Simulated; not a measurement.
This input for GdTe in the rocksalt structure was spoiled on purpose:

```yaml
crystal:
  lattice:
    - [1.25000960634e-11, 3.119015871413, 3.119015871387]
    - [3.119015871413, 1.25000960634e-11, 3.119015871387]
    - [6.238031742733, 6.238031742733, 1.666685803097e-11]
  atoms:
    - { symbol: Gd, position: [0.5, 0.5, 0.25], spin: 7.0 }
    - { symbol: Te, position: [0.0, 0.0, 0.0] }
    - { symbol: Gd, position: [0.5, 0.5, 0.75], spin: -7.0 }
    - { symbol: Te, position: [0.0, 0.0, 0.5] }
basis:
  ecutwfc: 420
  ecutrho_ratio: 4
kpoints:
  mp_grid: { grid: [8, 8, 4] }
hamiltonian:
  xc: pbe
  hubbard: { sites: [{ species: Te, l: g, u_eff: 4.0 }] }
scf:
  occupations: { method: gaussian, width: 0.05 }
  max_iter: 100
output:
  forces: true
  stress: true
magnetization:
  spin_polarized: true
```

Launched as:
```sh
dft run input.yaml --threads 2 --pin off --max-ram 2662MiB --backend cpu --events-out ev --progress --plain --runs-dir out
```

**Question.** What is wrong with it?

**Answer.** A U on a shell that isn't there. Against the sound input: hamiltonian.hubbard: {"sites": [{"species": "Gd", "l": "f", "u_eff": 6.0}]} → {"sites": [{"species": "Te", "l": "g", "u_eff": 4.0}]} (the cap on iterations is only a precaution).

What the program printed:

```
Error: YAML parse error: error: line 18 column 12: hamiltonian.hubbard: unknown variant `g`, expected one of `s`, `p`, `d`, `f`
  --> <input>:18:12
   |
```

The input was refused before any iteration. It ran for 0.02 s on 2 threads of Arm Neoverse V1, on a shared host, peak memory 0.022 GiB. The run before the change (PBE+U (U_eff = 6 eV on Gd 4f), 420 eV, 8×8×4 mesh) gave:

| run | P (GPa) | gap on the mesh (eV) | cell moment (μB) | largest force component (eV/Å) |
| --- | --- | --- | --- | --- |
| sound | 0.0 | metal | 0.00 | 0.000 |

The two runs also differ in their start: the sound one had the moments 7.94, 0.00, -7.94, 0.00 μB typed, and went on from the state of an earlier run.

The cell was built from a prototype; rock salt is the usual structure of such lanthanide and actinide compounds.

Of that run: The run wasn't fully tested for a lower electronic state.
